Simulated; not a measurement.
**Na2Nb4O11: 93Nb nuclear quadrupole resonance**

Cell: a COD entry, its atoms then relaxed with PBE in this cell.

```
CELL_PARAMETERS angstrom
5.42000 -3.08100 0.00000
5.42000 3.08100 0.00000
-3.59204 0.00000 12.22834
ATOMIC_POSITIONS crystal
Na 0.83647 0.33150 0.00035
Na 0.66850 0.16353 0.49965
Na 0.16353 0.66850 0.99965
Na 0.33150 0.83647 0.50035
Nb 0.60922 0.75237 0.24977
Nb 0.24763 0.39078 0.25023
Nb 0.39078 0.24763 0.75023
Nb 0.75237 0.60922 0.74977
Nb 0.00000 0.50000 0.50000
Nb 0.50000 0.00000 0.00000
Nb 0.88005 0.11995 0.25000
Nb 0.11995 0.88005 0.75000
O 0.56250 0.75230 0.09151
O 0.24770 0.43750 0.40849
O 0.43750 0.24770 0.90849
O 0.75230 0.56250 0.59151
O 0.50481 0.49519 0.25000
O 0.49519 0.50481 0.75000
O 0.90574 0.40566 0.21606
O 0.59434 0.09426 0.28394
O 0.09426 0.59434 0.78394
O 0.40566 0.90574 0.71606
O 0.94183 0.22055 0.40878
O 0.77945 0.05817 0.09122
O 0.05817 0.77945 0.59122
O 0.22055 0.94183 0.90878
O 0.24900 0.99276 0.24883
O 0.00724 0.75100 0.25117
O 0.75100 0.00724 0.75117
O 0.99276 0.24900 0.74883
O 0.71879 0.74802 0.40806
O 0.25198 0.28121 0.09194
O 0.28121 0.25198 0.59194
O 0.74802 0.71879 0.90806
```

Atoms are numbered from 1 in the order listed; like atoms form one site, named after its first atom.

Level of theory: DFT, r2SCAN, plane waves and PAW, scalar-relativistic, 500 eV cutoff, Γ-centred 4×4×2 k-points, Fermi–Dirac smearing 0.02 eV.

93Nb: I = 9/2, Q = -320.0 mb (year-2017 value). Static lattice, zero field.

Q: At which frequencies do the 93Nb NQR lines lie?

A: For I = 9/2 and η = 0 the lines are |C_Q|/24 times 1, 2, 3 and 4; η shifts the lowest up most. At large η the states mix, and weaker lines appear at sums of the main ones; lines under 5 % of the strongest are left out.

| site | atoms | V_zz (10²¹ V/m²) | C_Q (MHz) | η | line frequencies (MHz) |
| --- | --- | --- | --- | --- | --- |
| Nb5 | 5, 6, 7, 8 | 13.47 | -104 | 0.21 | 5.84, 8.31, 12.9, 17.3 |
| Nb9 | 9, 10 | 2.05 | -15.8 | 0.31 | 1.08, 1.23, 1.94, 2.31, 2.62 |
| Nb11 | 11, 12 | 11.21 | -86.7 | 0.21 | 4.78, 6.93, 10.8, 14.4 |

Without spin–orbit coupling (the program notes it for Nb) the gradients can shift by some per cent, and by up to a factor of two, as the program warns. The database positions were far from equilibrium, so the relaxed structure may not be the compound's real one.

Run time: the run behind this (34 atoms in its input) took 5.7 min (wall time) on one thread of Arm Neoverse N1. Launch command: `dft run input.yaml --threads 1 --pin off --max-ram 3072MiB --backend cpu --events-out ev --progress --plain --runs-dir out`. The host was shared, and the program was a development build.
